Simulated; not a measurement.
# CO on a two-dimensional sheet of BN of the honeycomb type: a probe moved over the surface at fixed height, part 3 of 4

How does the energy of CO on a two-dimensional sheet of BN of the honeycomb type (8 atoms of substrate and one adsorbate in a 2 × 2 cell) change over two coordinates at once? A grid of runs gives the map.

DFT PBE+D3(BJ), scalar-relativistic, plane waves, PAW. Earlier steps stand in the parts before.

## Step 8: The run at (4/6, 2/6) of the map's two axes

input.yaml reads:

```yaml
crystal:
  lattice:
    - [5.016356561, -1.0e-10, 0.0]
    - [-2.5081782804, 4.3442922163, 0.0]
    - [0.0, 0.0, 18.55]
  atoms:
    - { symbol: B, position: [0.1666666667, 0.3333333333, 0.2156334232] }
    - { symbol: B, position: [0.1666666667, 0.8333333333, 0.2156334232] }
    - { symbol: B, position: [0.6666666667, 0.3333333333, 0.2156334232] }
    - { symbol: B, position: [0.6666666667, 0.8333333333, 0.2156334232] }
    - { symbol: "N", position: [0.3333333333, 0.1666666667, 0.2156334232] }
    - { symbol: "N", position: [0.3333333333, 0.6666666667, 0.2156334232] }
    - { symbol: "N", position: [0.8333333333, 0.1666666667, 0.2156334232] }
    - { symbol: "N", position: [0.8333333333, 0.6666666667, 0.2156334232] }
    - { symbol: O, position: [0.5, 0.5, 0.371967655] }
    - { symbol: C, position: [0.5, 0.5, 0.4339622642] }
basis:
  ecutwfc: 420
kpoints:
  mp_grid: { grid: [6, 6, 1] }
hamiltonian:
  xc: pbe
  pseudopotentials: { kind: paw, paw: { folder: soft_1 } }
  dispersion: d3bj
scf:
  occupations: { method: gaussian, width: 0.05 }
output:
  forces: true
  eigenvalues: true
  write_density: true
  write_potential: true
  elf: true
  volumetric_format: npy
efield:
  axis: 3
  dipole_correction: true
  ramp_width: 0.04
```

Run with:

```bash
dft run input.yaml --threads 1 --pin off --max-ram 3072MiB --backend cpu --events-out ev --progress --plain --runs-dir out
```

The program printed:

```text
[... 41 lines left out ...]
SCF 1 converged in 10 iterations: F = -2987.051235 eV  dr2 = 1.78e-9
WARN: The output density's exchange-correlation potential varies sharply where the density is thin. Do not read a vacuum level from v_tot or v_xc, or from such a field of the output density. On a cell that repeats whose density bears no net charge and no dipole along the vacuum's axis use v_es (v_loc + v_h of the components); under efield.dipole_correction with no amplitude use v_es + v_field, which holds any external_charges[].barrier, or the levels of the report's work_function block, which leave it out; under a non-zero efield.amplitude the vacuum is tilted and has no level; on a cell that repeats and bears such a dipole with no correction it is tilted too, and efield.dipole_correction with no amplitude gives each side of its ramp a level where efield: is served; in a cell that repeats whose density bears a net charge (total_charge, or a fill off its count) it is curved and has none; of a slab under crystal.periodic whose density bears no net charge use v_es, which has a level on each side, short of where the two are joined; of another it falls or rises all the way out and has none; of a slab beside external_charges read slab_vacuum_level instead, which it has where they leave it neutral. The grid or the basis barely resolves most such structure, and the values can differ between equally converged runs; as a rule a tighter scf.convergence.dr2_threshold does not remove it. Where the density itself ripples (under the LDA too) a higher basis.ecutwfc lessens it. The files hold the spikes' plane waves up to the density's cutoff. Files: v_tot_of_output_density and the like, and their columns of v_z.tsv (output.write_potential); v_xc_of_output_density and the like, and their columns of v_comp_z.tsv (output.write_potential_components). Measured: with its Gaussian average of σ = 0.25 Å subtracted twice, the exchange-correlation potential is over 0.1 eV at 2627 of the grid points where the equally averaged density (valence and model cores) is under 1e-3 e/Å³, and 1.65 eV at the most among them, at an averaged density of 6.7e-4 e/Å³. The input density's (outcome.potential() and, of a run that writes arrays, v_tot and v_xc) is over 0.1 eV, so measured, at 2617 points of its own thin density, 1.65 eV at the most. See output.write_potential in the manual, Limitations
SCF converged after 10 iterations
Free energy (F): -2987.051235 eV
Harris-Foulkes:  -2987.051235 eV  (|F-HF|=5.87e-10)
Internal energy: -2987.051235 eV  (E = F + TS)
E sigma→0 (E₀):  -2987.051235 eV
Fermi energy:    -1.838712 eV
Dipole field:    D = -0.012714 V/Å  (p = -0.028404 e·Å, saw-weighted, corrected)
Work function:   Φ+ = 4.4307 eV   Φ− = 4.1949 eV
Levels:          The Fermi level and band energies are counted from a zero that moves with the ramp; work functions are not
--- Per-component energies (eV) ---
  E_band       = -467.711554
  E_kinetic    = 967.393521
  E_local      = -14713.535180  (includes V_loc(G=0)·N_el)
  E_nonlocal   = 251.194327
  E_hartree    = 6884.321070
  E_xc         = -481.128040
  E_vxc        = -595.462846  (∫ρ·V_xc dr)
  E_paw        = -1090.013405  (= ΣΔE_a)
  E_vpaw       = -145.293412  (= ΣTr[D̂ρ^β])
  E_aug_tail   = 0.004466  (compensation charges beyond the density's cutoff)
  E_efield     = 0.000181  (sawtooth field / dipole correction)
  E_vefield    = -0.653779  (∫n·V_field dr)
  E_ewald      = 5195.456366
  E_disp       = -0.744540  (pairwise vdW)
  E_smearing   = -0.000000  (= −TS)
  E_closure    = 0.000000  (closes the sum)
  Σ components = -2987.051235   (vs F -2987.051235, Δ=0.00e0)
--- Forces (eV/Å), atoms counted from 1 ---
  atom   1  B      0.02031705     0.01173006    -0.01396619
  atom   2  B      0.00000000    -0.00000000    -0.02411007
  atom   3  B     -0.02031705     0.01173006    -0.01396619
  atom   4  B     -0.00000000    -0.02346011    -0.01396619
  atom   5  N     -0.00000000    -0.00973170    -0.02205741
  atom   6  N     -0.00842790     0.00486585    -0.02205741
  atom   7  N     -0.00000000     0.00000000     0.03210319
  atom   8  N      0.00842790     0.00486585    -0.02205741
  atom   9  O     -0.00000000     0.00000000     1.64364361
  atom  10  C      0.00000000    -0.00000000    -1.54353435
  max |Σ_I F_I| component: 3.16e-5 eV/Å
--- Band table (eV; the first three rows and the last of 7) ---
  k-point 0: bands = ["-26.8098", "-21.1033", "-18.0395", "-18.0300", "-18.0300", "-12.3636", "-12.3352", "-12.3352", "-11.9328", "-9.4244", "-9.4244", "-8.6617", "-7.5959", "-7.5959", "-7.5932", "-6.8780", "-4.8082", "-4.8082", "-4.3755", "-4.3664", "-4.3664", "0.1943", "0.1943", "1.1847", "1.3249", "1.3249", "1.4555", "2.0220", "2.3710", "3.3240", "3.9779"]
  k-point 1: bands = ["-26.8096", "-20.9702", "-18.3965", "-18.0675", "-18.0613", "-12.1488", "-12.1044", "-11.9345", "-11.7276", "-9.4403", "-9.4277", "-8.4847", "-7.9492", "-7.9473", "-7.4532", "-6.8587", "-5.3664", "-5.0653", "-4.9241", "-4.4265", "-4.4228", "0.0751", "0.1783", "1.4402", "1.5401", "1.6313", "2.0588", "2.2797", "2.5987", "3.5414", "4.2248"]
  k-point 2: bands = ["-26.8090", "-20.5783", "-19.1687", "-18.1275", "-18.1214", "-11.9752", "-11.5129", "-11.4922", "-10.3274", "-9.4697", "-9.4352", "-8.7670", "-8.7639", "-7.9657", "-7.0433", "-6.8327", "-6.7656", "-6.0231", "-5.6919", "-4.5287", "-4.5285", "-0.1229", "0.1455", "1.9799", "2.0023", "2.1926", "2.8793", "3.2616", "3.5835", "4.1761", "4.4423"]
  k-point 6: bands = ["-26.8087", "-19.6033", "-19.5950", "-19.5945", "-17.4564", "-11.9620", "-11.3390", "-10.6242", "-9.4675", "-9.4641", "-8.9770", "-8.9739", "-8.9730", "-7.3822", "-7.3813", "-7.3761", "-6.9038", "-6.6488", "-6.6406", "-6.4859", "-3.4684", "-0.0844", "-0.0701", "1.2151", "3.4725", "3.4834", "4.0221", "4.0761", "4.0876", "4.7736", "4.8855"]
```

Run time: 9.6 s. Hardware: 1 thread of Arm Neoverse V2, shared host; peak memory 0.46 GiB.

Read from this run: gap on the mesh 3.26 eV; ionisation potential 6.06 eV (top face), 5.82 eV (bottom face); electron affinity 2.80 eV (top face), 2.56 eV (bottom face); dipole along +c -0.028 e·Å per cell.

Plane-averaged electrostatic potential energy of an electron across the slab, counted from the valence-band top:

z (Å), V (eV) and a bar:
```
     0.00       5.82 ##############################
     0.30       5.82 ##############################
     0.59       5.82 ##############################
     0.89       5.82 ##############################
     1.19       5.82 ##############################
     1.48       5.81 ##############################
     1.78       5.79 ##############################
     2.08       5.73 ##############################
     2.37       5.56 #############################
     2.67       5.11 #############################
     2.97       3.84 ###########################
     3.26       0.44 #######################
     3.56      -9.77 ###########
     3.86     -18.90 
     4.16     -18.68 
     4.45      -9.22 ############
     4.75       0.70 ########################
     5.05       3.91 ###########################
     5.34       5.10 #############################
     5.64       5.49 #############################
     5.94       5.52 #############################
     6.23       5.06 #############################
     6.53       3.43 ###########################
     6.83       2.24 #########################
     7.12       2.28 #########################
     7.42       2.84 ##########################
     7.72       2.00 #########################
     8.01       1.02 ########################
     8.31       2.04 #########################
     8.61       4.13 ############################
     8.90       5.36 #############################
     9.20       5.79 ##############################
     9.50       5.96 ##############################
     9.79       6.02 ##############################
    10.09       6.05 ##############################
    10.39       6.06 ##############################
    10.68       6.06 ##############################
    10.98       6.06 ##############################
    11.28       6.06 ##############################
    11.58       6.06 ##############################
    11.87       6.06 ##############################
    12.17       6.06 ##############################
    12.47       6.06 ##############################
    12.76       6.06 ##############################
    13.06       6.06 ##############################
    13.36       6.06 ##############################
    13.65       6.06 ##############################
    13.95       6.06 ##############################
```

Density in a lattice plane of the grid's cell (edges 5.02 and 5.02 Å, at 0.216 of the third edge), which holds B and N.

Ten even steps from ' ' (0.14 e/Å³) to '@' (3.61 e/Å³):
```
      ..::----::..            ..::----::..      
    ..............          ..............      
..::::..  ....::::........::::..  ....::::......
----::....::----========----::....::----========
==--::..::--==**%%%%%%**==--::..::--==**%%%%%%**
--::....::==##@@@@@@@@**--::....::==##@@@@@@@@**
....  ..::++%%@@@@@@##--....  ..::++%%@@@@@@##--
      ..::++%%@@@@**--..      ..::++%%@@@@**--..
      ..::==**##++--..        ..::==**##++--..  
      ..::--==--::..          ..::--==--::..    
      ..::----::..            ..::----::..      
    ..............          ..............      
..::::..  ....::::........::::..  ....::::......
----::....::----========----::....::----========
==--::..::--==**%%%%%%**==--::..::--==**%%%%%%**
--::....::==##@@@@@@@@**--::....::==##@@@@@@@@**
....  ..::++%%@@@@@@##--....  ..::++%%@@@@@@##--
      ..::++%%@@@@**--..      ..::++%%@@@@**--..
      ..::==**##++--..        ..::==**##++--..  
      ..::--==--::..          ..::--==--::..    
```
Columns run along the first of these edges and rows up along the second, over one cell in 24 and 20 even steps from the bottom left corner. Atoms in the plane (fractional): B at (0.17, 0.33), B at (0.17, 0.83), B at (0.67, 0.33), B at (0.67, 0.83), N at (0.33, 0.17), N at (0.33, 0.67), N at (0.83, 0.17), N at (0.83, 0.67).

ELF in the same plane.

Ten even steps from '0' (0.01) to '9' (0.92):
```
012578875210012578875210
333222334333333222334333
774000267766774000267766
995003898778995003898778
994148996579994148996579
974479851269974479851269
743588510378743588510378
312577645676312577645676
002578988752002578988752
002589998520002589998520
012578875210012578875210
333222334333333222334333
774000267766774000267766
995003898778995003898778
994148996579994148996579
974479851269974479851269
743588510378743588510378
312577645676312577645676
002578988752002578988752
002589998520002589998520
```
Columns run along the first of these edges and rows up along the second, over one cell in 24 and 20 even steps from the bottom left corner. Atoms in the plane (fractional): B at (0.17, 0.33), B at (0.17, 0.83), B at (0.67, 0.33), B at (0.67, 0.83), N at (0.33, 0.17), N at (0.33, 0.67), N at (0.83, 0.17), N at (0.83, 0.67).

Both are smooth fields of the valence electrons: close to the nuclei they are not physical.

Outside the cores ELF peaks at 0.99 beside C, off the lines to its neighbours, 0.8 Å from C; 0.92 on the N–B line, 0.7 Å from N.

## Step 9: The run at (0/6, 1/6) of the map's two axes

input.yaml, as its differences from that of step 8:

```diff
@@ -14,4 +14,4 @@
     - { symbol: "N", position: [0.8333333333, 0.6666666667, 0.2156334232] }
-    - { symbol: O, position: [0.5, 0.5, 0.371967655] }
-    - { symbol: C, position: [0.5, 0.5, 0.4339622642] }
+    - { symbol: O, position: [0.1666666667, 0.4166666667, 0.371967655] }
+    - { symbol: C, position: [0.1666666667, 0.4166666667, 0.4339622642] }
 basis:
@@ -29,6 +29,2 @@
   eigenvalues: true
-  write_density: true
-  write_potential: true
-  elf: true
-  volumetric_format: npy
 efield:
```

Run with:

```bash
dft run input.yaml --threads 1 --pin off --max-ram 3072MiB --backend cpu --events-out ev --progress --plain --runs-dir out
```

The program printed, shortened:

```text
Warning: RAYON_NUM_THREADS=1 ignored (pool sized by the plan → 1); use --threads N
[...]
[... 6 set-up lines as earlier in the session ...]
[...]
  atom   1  B     -0.00652480     0.01745573    -0.04348485
  atom   2  B      0.03666164    -0.01139067    -0.01712129
  atom   3  B      0.01057035    -0.01495752    -0.00910444
  atom   4  B     -0.03904886     0.00109693    -0.02190501
  atom   5  N     -0.00466090     0.00302037     0.01043255
  atom   6  N      0.00564856     0.02262939    -0.07613059
  atom   7  N     -0.00146173    -0.00389183    -0.01738736
  atom   8  N      0.00279406    -0.00172307     0.03708498
[...]
--- Band table (eV; the first three rows and the last of 20) ---
[...]
```

Run time: 23 s. Hardware: 1 thread of Arm Neoverse V2, shared host; peak memory 0.56 GiB.

From the log: gap on the mesh 3.23 eV; ionisation potential 6.03 eV (top face), 5.83 eV (bottom face); electron affinity 2.80 eV (top face), 2.60 eV (bottom face); dipole along +c -0.024 e·Å per cell.

(Continued in part 4 of 4.)
